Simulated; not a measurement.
One input, then a changed one: Ti2S (1H layer)

First run: DFT, r2SCAN, PAW with the program's default frozen-core files, scalar-relativistic.

Command: `dft run input.yaml --threads 1 --pin off --max-ram 3584MiB --backend cpu --events-out ev --progress --plain --runs-dir out` It took 14 s on 1 thread of Intel(R) Xeon(R) 6975P-C (Granite Rapids), on a shared host, peak memory 0.75 GiB.

```yaml
crystal:
  lattice:
    - [3.1305997452, 0.0, 0.0]
    - [-1.5652998726, 2.7111789084, 0.0]
    - [0.0, 0.0, 19.1291]
  atoms:
    - { symbol: S, position: [0.0, 0.0, 0.5] }
    - { symbol: Ti, position: [0.3333333333, 0.6666666667, 0.5817878046] }
    - { symbol: Ti, position: [0.3333333333, 0.6666666667, 0.4182121954] }
kpoints:
  mp_grid: { grid: [12, 12, 1] }
  band_path:
    path:
      - [0.0, 0.0, 0.0]
      - [0.5, 0.0, 0.0]
      - [0.3333333333, 0.3333333333, 0.0]
      - [0.0, 0.0, 0.0]
      - [0.0, 0.0, 0.5]
      - [0.5, 0.0, 0.5]
      - [0.3333333333, 0.3333333333, 0.5]
      - [0.0, 0.0, 0.5]
      - [0.5, 0.0, 0.5]
    npoints: 8
scf:
  occupations: { method: fermi_dirac, width: 0.03 }
hamiltonian:
  xc: r2scan
  pseudopotentials: { kind: paw }
output:
  forces: true
  stress: true
  eigenvalues: true
  populations: true
  write_density: true
  write_potential: true
  elf: true
  volumetric_format: npy
efield:
  axis: 3
  amplitude: 0
  dipole_correction: true
```

The layer was relaxed from a prototype, whose stability wasn't tested.

It converges in 9 SCF iterations, work function 4.43 eV, cutoff 500 eV.

A second input differs as follows:

```diff
   occupations: { method: fermi_dirac, width: 0.03 }
+  max_iter: 80
 hamiltonian:
-  xc: r2scan
+  xc: PBE-sol
   pseudopotentials: { kind: paw }
   populations: true
-  write_density: true
-  write_potential: true
-  elf: true
-  volumetric_format: npy
 efield:
```

What is wrong with it, and what does the program do?

The change was made to test an unknown functional. The run is refused before any iteration. The log ends:
```
Error: YAML parse error: error: line 28 column 7: hamiltonian.xc: unknown variant `PBE-sol`, expected one of `lda`, `lda-pw`, `pw92`, `pbe`, `pbesol`, `rpbe`, `revpbe`, `blyp`, `pbe0`, `revpbe0`, `b3lyp`, `b3lyp5`, `hse06`, `wpbeh`, `hiss`, `lc_wpbe`, `cam_b3lyp`, `hf`, `r2scan`, `r2scanh`, `r2scan0`, `r2scan50`
  --> <input>:28:7
   |
26 |   max_iter: 80
27 | hamiltonian:
28 |   xc: PBE-sol
   |       ^ hamiltonian.xc: unknown variant `PBE-sol`, expected one of `lda`, `lda-pw`, `pw92`, `pbe`, `pbesol`, `rpbe`, `revpbe`, `blyp`, `pbe0`, `revpbe0`, `b3lyp`, `b3lyp5`, `hse06`, `wpbeh`, `hiss`, `lc_wpbe`, `cam_b3lyp`, `hf`, `r2scan`, `r2scanh`, `r2scan0`, `r2scan50`
29 |   pseudopotentials: { kind: paw }
30 | output:
   |
```
